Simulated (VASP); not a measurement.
The system is Al3InN4.

```
Al In N
1.0
     6.54914    0.00000    0.00000
     0.00000    5.66986    0.00000
     0.00000    0.00000    5.23527
Al In N
6 2 8
Direct
  0.00000 0.16670 0.50000
  0.25000 0.66670 0.50000
  0.75000 0.66670 0.50000
  0.50000 0.83330 0.00000
  0.75000 0.33330 0.00000
  0.25000 0.33330 0.00000
  0.50000 0.16670 0.50000
  0.00000 0.83330 0.00000
  0.00000 0.16670 0.87500
  0.25000 0.66670 0.87500
  0.75000 0.66670 0.87500
  0.00000 0.83330 0.38500
  0.50000 0.83330 0.37500
  0.75000 0.33330 0.37500
  0.25000 0.33330 0.37500
  0.50000 0.16670 0.88500
```

The cell was built by a generator and needn't be a form met in nature.

```yaml
Program: VASP 6.6.1
Task: relaxation of cell and atoms
Functional: PBE
Potentials_or_basis: VASP PAW PBE potentials, release 64 (Al, In_d, N)
Cutoff: 520 eV
k_mesh: 2 × 3 × 3
Occupations: gaussian, width 0.15 eV
Spin: no spin polarisation
```

At the start: pressure -0.0 GPa; volume 12.15 Å³/atom.

Problem. How do energy, volume and symmetry change on relaxing?

Solution. Over 10 steps the energy falls by 167.6 meV/atom and the volume is 11.78 Å³/atom (-3.0 %); space group Pmn2_1 (No. 31, to 0.05 Å).

Step by step:
```tsv
step	energy change (eV)	largest force (eV/Å)	pressure (GPa)	volume (Å³)
1	0.0000	3.9439	-0.04	194.40
2	-2.5049	0.6521	-4.91	194.30
3	-2.5062	0.6451	-4.90	194.30
4	-2.5961	0.2614	4.50	184.10
5	-2.6514	0.2992	0.88	187.88
6	-2.6513	0.3151	0.45	188.04
7	-2.6706	0.1709	-0.01	188.72
8	-2.6715	0.2171	-0.30	188.95
9	-2.6802	0.1017	-0.04	188.68
10	-2.6815	0.0797	0.02	188.55
```

Final structure:
```
CELL_PARAMETERS angstrom
6.47648 0.00000 0.00000
0.00000 5.57641 0.00000
0.00000 0.00000 5.22082
ATOMIC_POSITIONS crystal
Al 0.00000 0.17934 0.50029
Al 0.24953 0.66255 0.49930
Al 0.75047 0.66255 0.49930
Al 0.50000 0.82066 0.00029
Al 0.74953 0.33745 0.99930
Al 0.25047 0.33745 0.99930
In 0.50000 0.16484 0.49712
In 0.00000 0.83516 0.99712
N 0.00000 0.20309 0.86633
N 0.27181 0.65271 0.86399
N 0.72819 0.65271 0.86399
N 0.00000 0.84167 0.41968
N 0.50000 0.79691 0.36633
N 0.77181 0.34729 0.36399
N 0.22819 0.34729 0.36399
N 0.50000 0.15833 0.91968
```

Caveat: the k mesh is coarse (spacing up to 0.48 Å⁻¹), so the values aren't converged.

Run time: the PBE cell relaxation behind this (16 atoms in its input) took 3.4 min of wall time on one MPI rank of AMD EPYC 9R45 (Zen 5). Command: `mpirun -np 1 vasp_std > vasp.out`. The host was shared with other jobs.
